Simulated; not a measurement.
MgO built on the wurtzite prototype: a relaxation of cell and atoms (PBEsol). It starts from a supercell of the PBEsol minimum, slightly strained and with each coordinate displaced at random by about 0.15 Å.

```yaml
crystal:
  lattice:
    - [6.6036229728, -0.0289063134, -0.0523078051]
    - [-3.3268450882, 5.7698652344, 0.0010269083]
    - [-0.0397994104, -0.022075983, 4.9463498145]
  atoms:
    - { symbol: Mg, position: [0.1921676274, 0.3364038735, -0.0530565724] }
    - { symbol: Mg, position: [0.2913343943, 0.17109604, 0.4953830423] }
    - { symbol: O, position: [0.1901636193, 0.3658944938, 0.4137339757] }
    - { symbol: O, position: [0.3596992296, 0.1416978693, 0.9011463038] }
    - { symbol: Mg, position: [0.1478846888, 0.8290781861, -0.0692725863] }
    - { symbol: Mg, position: [0.3089960233, 0.6405298955, 0.5059574591] }
    - { symbol: O, position: [0.1835767451, 0.8778725906, 0.3681615081] }
    - { symbol: O, position: [0.3212865254, 0.6591268021, 0.8667094127] }
    - { symbol: Mg, position: [0.6342877144, 0.380350994, -0.0088526164] }
    - { symbol: Mg, position: [0.8651575492, 0.1734576096, 0.5547606712] }
    - { symbol: O, position: [0.6429875118, 0.2889302919, 0.379859059] }
    - { symbol: O, position: [0.8622527774, 0.199674445, 0.8718060297] }
    - { symbol: Mg, position: [0.6716078049, 0.8471475862, -0.0213774272] }
    - { symbol: Mg, position: [0.8357138763, 0.6604340661, 0.4220993779] }
    - { symbol: O, position: [0.7035323461, 0.8764660121, 0.3864066821] }
    - { symbol: O, position: [0.8244161932, 0.6735109098, 0.8867875186] }
kpoints:
  mp_grid: { grid: [6, 6, 4] }
hamiltonian:
  xc: pbesol
scf:
  occupations: { method: fermi_dirac, width: 0.05 }
relax:
  f_tol: 0.01
  cell: {}
  max_steps: 120
```

The trajectory has 9 recorded frames, each with positions in Å and forces in eV/Å. The last, and any step after a large change of cell, is solved on a basis re-selected at its cell; pressure is positive in compression.

Step 1: energy 0.0 meV/atom from step 1, largest force component 10.599 eV/Å, pressure +11.31 GPa
```xyz
16
Lattice="6.6036 -0.0289 -0.0523 -3.3268 5.7699 0.0010 -0.0398 -0.0221 4.9463" Properties=species:S:1:pos:R:3:forces:R:3 pbc="T T T"
Mg    0.1520    1.9366   -0.2721   -0.9132   -0.3378    2.0701
Mg    1.3349    0.9678    2.4353    4.4685   -0.6216   -0.1642
O     0.0220    2.0965    2.0369   -0.8535   -4.5404   -2.2684
O     1.8680    0.7873    4.4387   -3.8236    0.7296   -1.8652
Mg   -1.7789    4.7809   -0.3495    1.6578   -0.3035    1.6187
Mg   -0.1106    3.6757    2.4871   -0.1647    7.6455   -1.8480
O    -1.7229    5.0518    1.8124   -0.3070   -3.7893    0.1003
O    -0.1057    3.7747    4.2709    0.7573    0.6138    2.3591
Mg    2.9236    2.1764   -0.0766    3.7294   -2.3497    0.9623
Mg    5.1140    0.9636    2.6990   -2.0228   -0.2785  -10.5987
O     3.2697    1.6401    1.8456   -0.4218    2.8003    0.2336
O     4.9950    1.1079    4.2674   -0.1828   -0.1304    8.8889
Mg    1.6176    4.8690   -0.1400   -1.1708    1.6486    0.4710
Mg    3.3048    3.7771    2.0448   -0.2165    0.2217    1.0706
O     1.7146    5.0282    1.8754    0.0594   -2.4283   -0.2747
O     3.1682    3.8427    4.3439   -0.5957    1.1197   -0.7555
```

Step 2: energy -291.9 meV/atom from step 1, largest force component 5.898 eV/Å, pressure +4.33 GPa
```xyz
16
Lattice="6.6277 0.0355 -0.0237 -3.2827 5.7726 0.0061 -0.0187 -0.0059 4.9420" Properties=species:S:1:pos:R:3:forces:R:3 pbc="T T T"
Mg    0.0839    1.9740   -0.2030   -0.0856   -0.1603    1.1221
Mg    1.4969    0.9564    2.3524    2.6815   -0.1167    0.1271
O     0.0777    2.0761    2.0324   -0.9983   -2.7261   -1.5837
O     1.7863    0.8866    4.4108   -2.2121    0.7630   -0.9160
Mg   -1.7198    4.8218   -0.2520    1.0570   -0.3802    1.0921
Mg   -0.0091    3.7601    2.4505    0.0072    4.4759   -1.3030
O    -1.6904    4.9147    1.8962    0.1272   -1.7580   -0.1059
O    -0.0208    3.8517    4.2913    0.3805    0.4768    1.6609
Mg    3.1078    2.1251   -0.1406    2.3838   -1.4833    0.6252
Mg    5.0691    1.0253    2.5924   -1.0998    0.2587   -5.8979
O     3.3038    1.8554    1.8487   -0.2129    1.0354    0.4144
O     5.0372    1.1401    4.2694   -0.5410   -0.2270    4.9359
Mg    1.6355    4.9544   -0.1001   -0.4576    0.5584    0.1635
Mg    3.3214    3.8493    2.1811   -0.1446    0.0928    0.4887
O     1.7341    5.0079    1.8936   -0.4059   -1.3652    0.0286
O     3.2507    3.9285    4.4371   -0.4795    0.5557   -0.8521
```

Step 3: energy -439.5 meV/atom from step 1, largest force component 2.368 eV/Å, pressure +1.60 GPa
```xyz
16
Lattice="6.6602 0.0007 0.0123 -3.3297 5.7753 -0.0349 0.0075 -0.0256 4.8604" Properties=species:S:1:pos:R:3:forces:R:3 pbc="T T T"
Mg    0.0172    1.9795   -0.1525   -0.0731   -0.0788    0.4547
Mg    1.5978    0.9829    2.2964    0.8977   -0.0030    0.1061
O     0.0183    2.0193    1.9166   -0.3459   -1.0823   -0.6350
O     1.6990    0.9511    4.3383   -0.7096    0.2353   -0.3625
Mg   -1.7054    4.8457   -0.1978    0.3853   -0.1123    0.4224
Mg   -0.0023    3.8333    2.3179    0.0043    1.6603   -0.4399
O    -1.6834    4.8674    1.8551    0.0099   -0.6250   -0.0987
O    -0.0099    3.8563    4.2495    0.1043    0.1835    0.6290
Mg    3.2769    1.9917   -0.1386    0.7673   -0.5284    0.2834
Mg    5.0204    1.0131    2.4464   -0.3194    0.0216   -2.3682
O     3.3246    1.9031    1.8752   -0.0670    0.3943    0.0794
O     5.0273    1.0084    4.2569   -0.2191   -0.0385    1.9825
Mg    1.6454    4.8737   -0.1355   -0.1458    0.2132    0.0438
Mg    3.3176    3.8566    2.2461   -0.0437    0.0453    0.2352
O     1.6731    4.8977    1.8628   -0.1237   -0.4851    0.0098
O     3.3073    3.8546    4.3169   -0.1216    0.1999   -0.3419
```

Task: How does the relaxation go on, and where does it end?

Result:
Step 4: energy -467.0 meV/atom from step 1, largest force component 0.036 eV/Å, pressure +0.11 GPa
```xyz
16
Lattice="6.6514 -0.0047 -0.0005 -3.3298 5.7687 -0.0032 -0.0015 -0.0036 4.9119" Properties=species:S:1:pos:R:3:forces:R:3 pbc="T T T"
Mg   -0.0124    1.9677   -0.1109   -0.0078    0.0006    0.0149
Mg    1.6491    1.0039    2.3457   -0.0040   -0.0061    0.0094
O    -0.0145    1.9654    1.8894    0.0136    0.0098   -0.0109
O     1.6479    1.0018    4.3458    0.0097   -0.0086   -0.0115
Mg   -1.6762    4.8523   -0.1135   -0.0100    0.0044    0.0172
Mg   -0.0153    3.8884    2.3417    0.0007   -0.0165    0.0342
O    -1.6774    4.8510    1.8877   -0.0035    0.0002   -0.0143
O    -0.0160    3.8857    4.3459    0.0045   -0.0055   -0.0362
Mg    3.3155    1.9625   -0.1105   -0.0097    0.0085    0.0076
Mg    4.9764    0.9978    2.3489   -0.0036    0.0017   -0.0251
O     3.3146    1.9602    1.8892   -0.0019    0.0096   -0.0119
O     4.9750    0.9962    4.3436    0.0082   -0.0008    0.0179
Mg    1.6509    4.8475   -0.1135   -0.0055    0.0041    0.0203
Mg    3.3121    3.8822    2.3422    0.0014    0.0011    0.0228
O     1.6499    4.8458    1.8880    0.0005    0.0017   -0.0196
O     3.3108    3.8806    4.3439    0.0074   -0.0040   -0.0146
```

Step 5: energy -467.1 meV/atom from step 1, largest force component 0.002 eV/Å, pressure -0.15 GPa
```xyz
16
Lattice="6.6223 -0.0026 -0.0027 -3.3134 5.7397 0.0000 -0.0024 -0.0014 4.9881" Properties=species:S:1:pos:R:3:forces:R:3 pbc="T T T"
Mg   -0.0109    1.9568   -0.0939   -0.0002   -0.0002    0.0010
Mg    1.6432    0.9986    2.3997   -0.0002   -0.0004    0.0008
O    -0.0121    1.9562    1.9013    0.0006    0.0004   -0.0010
O     1.6418    0.9977    4.3949   -0.0002    0.0003   -0.0009
Mg   -1.6677    4.8266   -0.0939   -0.0002    0.0002    0.0011
Mg   -0.0135    3.8686    2.3995    0.0000   -0.0007    0.0025
O    -1.6689    4.8260    1.9013    0.0000    0.0002   -0.0012
O    -0.0149    3.8677    4.3950   -0.0001    0.0000   -0.0022
Mg    3.3002    1.9554   -0.0953    0.0000    0.0001    0.0010
Mg    4.9545    0.9974    2.3984   -0.0007   -0.0001    0.0003
O     3.2990    1.9548    1.9000    0.0003   -0.0001   -0.0010
O     4.9530    0.9965    4.3935    0.0002    0.0002   -0.0004
Mg    1.6435    4.8254   -0.0953    0.0002   -0.0003    0.0013
Mg    3.2976    3.8671    2.3983    0.0002    0.0002    0.0014
O     1.6424    4.8248    1.9000    0.0000    0.0000   -0.0014
O     3.2962    3.8662    4.3936    0.0000    0.0003   -0.0012
```

Step 6: energy -467.1 meV/atom from step 1, largest force component 0.001 eV/Å, pressure -0.01 GPa
```xyz
16
Lattice="6.6111 -0.0022 -0.0033 -3.3075 5.7293 0.0001 -0.0026 -0.0014 5.0043" Properties=species:S:1:pos:R:3:forces:R:3 pbc="T T T"
Mg   -0.0108    1.9533   -0.0903    0.0001    0.0000   -0.0008
Mg    1.6405    0.9969    2.4113    0.0000    0.0000   -0.0008
O    -0.0121    1.9526    1.9034   -0.0001    0.0001    0.0009
O     1.6389    0.9961    4.4051    0.0000    0.0001    0.0008
Mg   -1.6646    4.8179   -0.0902    0.0001    0.0000   -0.0009
Mg   -0.0133    3.8616    2.4114    0.0000    0.0000   -0.0010
O    -1.6659    4.8172    1.9035    0.0000    0.0000    0.0008
O    -0.0148    3.8608    4.4051   -0.0001    0.0000    0.0009
Mg    3.2947    1.9522   -0.0919    0.0001    0.0000   -0.0008
Mg    4.9460    0.9958    2.4097    0.0000    0.0000   -0.0005
O     3.2934    1.9515    1.9018    0.0000    0.0000    0.0008
O     4.9445    0.9950    4.4034   -0.0001    0.0000    0.0006
Mg    1.6410    4.8168   -0.0918    0.0000   -0.0001   -0.0010
Mg    3.2923    3.8605    2.4098    0.0000    0.0000   -0.0009
O     1.6396    4.8161    1.9019    0.0000    0.0000    0.0008
O     3.2907    3.8596    4.4035    0.0000    0.0000    0.0009
```

Step 7: energy -467.6 meV/atom from step 1, largest force component 0.001 eV/Å, pressure +0.05 GPa
```xyz
16
Lattice="6.6111 -0.0022 -0.0033 -3.3075 5.7293 0.0001 -0.0026 -0.0014 5.0043" Properties=species:S:1:pos:R:3:forces:R:3 pbc="T T T"
Mg   -0.0108    1.9533   -0.0903    0.0000   -0.0001   -0.0008
Mg    1.6405    0.9969    2.4113    0.0000    0.0001   -0.0007
O    -0.0121    1.9526    1.9034   -0.0001    0.0000    0.0009
O     1.6389    0.9961    4.4051    0.0001    0.0001    0.0007
Mg   -1.6646    4.8179   -0.0902    0.0001   -0.0001   -0.0008
Mg   -0.0133    3.8616    2.4114    0.0000    0.0000   -0.0009
O    -1.6659    4.8172    1.9035    0.0000   -0.0001    0.0008
O    -0.0148    3.8608    4.4051    0.0000    0.0000    0.0008
Mg    3.2947    1.9522   -0.0919    0.0000   -0.0001   -0.0008
Mg    4.9460    0.9958    2.4097    0.0001    0.0000   -0.0004
O     3.2934    1.9515    1.9018    0.0000    0.0000    0.0008
O     4.9445    0.9950    4.4034    0.0000    0.0001    0.0006
Mg    1.6410    4.8168   -0.0918    0.0000   -0.0001   -0.0009
Mg    3.2923    3.8605    2.4098    0.0000    0.0001   -0.0008
O     1.6396    4.8161    1.9019   -0.0001   -0.0001    0.0008
O     3.2907    3.8596    4.4035    0.0000    0.0001    0.0008
```

Step 8: energy -467.6 meV/atom from step 1, largest force component 0.001 eV/Å, pressure 0.00 GPa
```xyz
16
Lattice="6.6072 -0.0001 0.0000 -3.3037 5.7222 0.0000 -0.0001 -0.0001 5.0173" Properties=species:S:1:pos:R:3:forces:R:3 pbc="T T T"
Mg   -0.0107    1.9509   -0.0874    0.0000    0.0000    0.0005
Mg    1.6411    0.9972    2.4212   -0.0001   -0.0001    0.0005
O    -0.0107    1.9509    1.9063   -0.0001   -0.0002   -0.0005
O     1.6410    0.9971    4.4150    0.0002    0.0000   -0.0006
Mg   -1.6625    4.8120   -0.0874   -0.0001    0.0000    0.0005
Mg   -0.0108    3.8582    2.4212   -0.0001    0.0001    0.0007
O    -1.6625    4.8120    1.9063    0.0000    0.0001   -0.0006
O    -0.0108    3.8582    4.4150    0.0000    0.0000   -0.0005
Mg    3.2930    1.9508   -0.0874   -0.0004    0.0001    0.0007
Mg    4.9447    0.9971    2.4212    0.0001   -0.0001    0.0006
O     3.2929    1.9508    1.9063    0.0001   -0.0001   -0.0005
O     4.9447    0.9970    4.4149    0.0002    0.0001   -0.0002
Mg    1.6411    4.8120   -0.0874    0.0000   -0.0001    0.0005
Mg    3.2928    3.8582    2.4213    0.0001    0.0001    0.0004
O     1.6411    4.8119    1.9063    0.0001    0.0002   -0.0007
O     3.2928    3.8581    4.4150    0.0001    0.0000   -0.0006
```

Step 9: energy -467.6 meV/atom from step 1, largest force component 0.001 eV/Å, pressure 0.00 GPa
```xyz
16
Lattice="6.6072 -0.0001 0.0000 -3.3037 5.7222 0.0000 -0.0001 -0.0001 5.0173" Properties=species:S:1:pos:R:3:forces:R:3 pbc="T T T"
Mg   -0.0107    1.9509   -0.0874    0.0001    0.0000    0.0005
Mg    1.6411    0.9972    2.4212    0.0000   -0.0001    0.0005
O    -0.0107    1.9509    1.9063   -0.0001   -0.0002   -0.0005
O     1.6410    0.9971    4.4150    0.0002    0.0000   -0.0006
Mg   -1.6625    4.8120   -0.0874   -0.0001    0.0000    0.0005
Mg   -0.0108    3.8582    2.4212   -0.0001    0.0001    0.0007
O    -1.6625    4.8120    1.9063    0.0000    0.0001   -0.0006
O    -0.0108    3.8582    4.4150    0.0000    0.0000   -0.0006
Mg    3.2930    1.9508   -0.0874   -0.0005    0.0002    0.0007
Mg    4.9447    0.9971    2.4212    0.0001   -0.0001    0.0005
O     3.2929    1.9508    1.9063    0.0001   -0.0001   -0.0005
O     4.9447    0.9970    4.4149    0.0002    0.0001   -0.0002
Mg    1.6411    4.8120   -0.0874    0.0000   -0.0002    0.0006
Mg    3.2928    3.8582    2.4213    0.0000    0.0001    0.0004
O     1.6411    4.8119    1.9063    0.0001    0.0002   -0.0007
O     3.2928    3.8581    4.4150    0.0001    0.0000   -0.0006
```

The walk took 7 steps and changed the volume by +0.9 %. The last SCF, on a fresh basis, lies 468 meV an atom below the first. Final cell: it is hexagonal, P6_3mc (No. 186); a = 3.304 Å, c = 5.017 Å in the conventional setting, 11.86 Å³ an atom. Mg has 4 O at 1.98–1.99 Å; O has 4 Mg at 1.98–1.99 Å.

Task: It ran on 1 × NVIDIA H100 80GB HBM3 with 2 threads of AMD EPYC 7R13 Processor (Zen 3), with other jobs on the host. About how long did it take, and how much host memory at the peak?

Result: About 2.7 min, with a peak of 1.2 GiB.

No spin polarisation and no zero-point or thermal motion; the cell was built from a prototype and may be hypothetical.
